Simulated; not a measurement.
## Energy, volume and coordination in Al2Ga3Sb3

Computed with an electronic-structure code, DFT PBE, scalar-relativistic, plane waves, PAW. Settings: cutoff 420 eV, Γ-centred meshes spaced at most about 0.3 Å⁻¹, and about 0.25 Å⁻¹ or finer for metals (2π included), Gaussian smearing. No spin polarisation.

All energies are static (0 K, no zero-point motion). Rows are sorted by volume; energies count from the lowest form computed. Coordination counts Sb atoms around Al and Ga (those within 1.25 times the shortest such distance or 1.15 times the sum of covalent radii, 1.27 where that leaves under three; the shortest distance is added where it exceeds 1.18 times the sum of covalent radii; a slash parts the counts of unlike sites).

```tsv
row	form	source	atoms	coordination	V (Å³/atom)	gap on mesh (eV)	ΔE (meV/atom)
1	P-62m	invented	8	Al 6, Ga 6 from 3.2 Å	22.9	0	148
2	Pm-3m	invented	8	Al 6/12 from 4.0 Å, Ga 4	23.4	0	135
3	P-3m1	invented	8	Al 6, Ga 3/6 from 3.9 Å	23.5	0	61
4	P6_3/mcm	invented	16	Al 6 from 3.2 Å, Ga 5	24.1	0	?
5	P3m1	invented	8	Al 4, Ga 1/3	28.0	0	17
6	P-4m2	invented	8	Al 4, Ga 2/8 from 4.4 Å	29.2	0	0
```

The cell of row 4:

```cif
data_structure
_symmetry_space_group_name_H-M 'P6_3/mcm'
_symmetry_Int_Tables_number 193
_cell_length_a 8.6107
_cell_length_b 8.6107
_cell_length_c 6.0038
_cell_angle_alpha 90.000
_cell_angle_beta 90.000
_cell_angle_gamma 120.000
_cell_volume 385.51
loop_
_atom_site_label
_atom_site_type_symbol
_atom_site_symmetry_multiplicity
_atom_site_Wyckoff_symbol
_atom_site_fract_x
_atom_site_fract_y
_atom_site_fract_z
_atom_site_occupancy
Al1 Al 4 d 0.66667 0.33333 0.50000 1
Ga1 Ga 6 g 0.67042 0.67042 0.25000 1
Sb1 Sb 6 g 0.00000 0.66193 0.25000 1
```

Q: Estimate the missing energy, and say where the row ranks.

A: 154 meV/atom, which puts it above row 1, the highest in the table. Counting Sb atoms around Al and Ga, row 4 has Al 6 from 3.2 Å, Ga 5 and the lowest form (row 6) has Al 4, Ga 2/8 from 4.4 Å.

An observed structure of this formula, if there is one, may be missing.

For metals, differences of a few meV/atom aren't resolved. These runs have no spin–orbit coupling, which can matter for Sb. Cells relaxed within their symmetry can be saddle points. Some types were kept out of the candidates beforehand, so the set may lack a known form.

The two lowest forms are the most open ones, and both give Al four Sb neighbours. This fits the sp³ bonding of the III–V antimonides, where directional Al–Sb bonds outweigh dense packing. Energy doesn't simply fall with volume, however: row 4 is less dense than rows 1 to 3 yet lies highest. Its six Al–Sb contacts, like the Ga–Sb contacts in row 1, are well beyond a normal bond length, so the higher count probably doesn't make up for weaker overlap. The order of these two rows is too close to carry weight.

With more group 13 atoms than Sb, the composition can't form a purely heteropolar tetrahedral network. In row 6 some Ga has no Sb within bonding distance, which suggests a partial separation into antimonide-like and metallic Ga-rich regions, consistent with the absence of a gap. That points towards the familiar competition from zinc-blende (Al,Ga)Sb plus elemental Ga, against which the lowest form's stability remains untested.
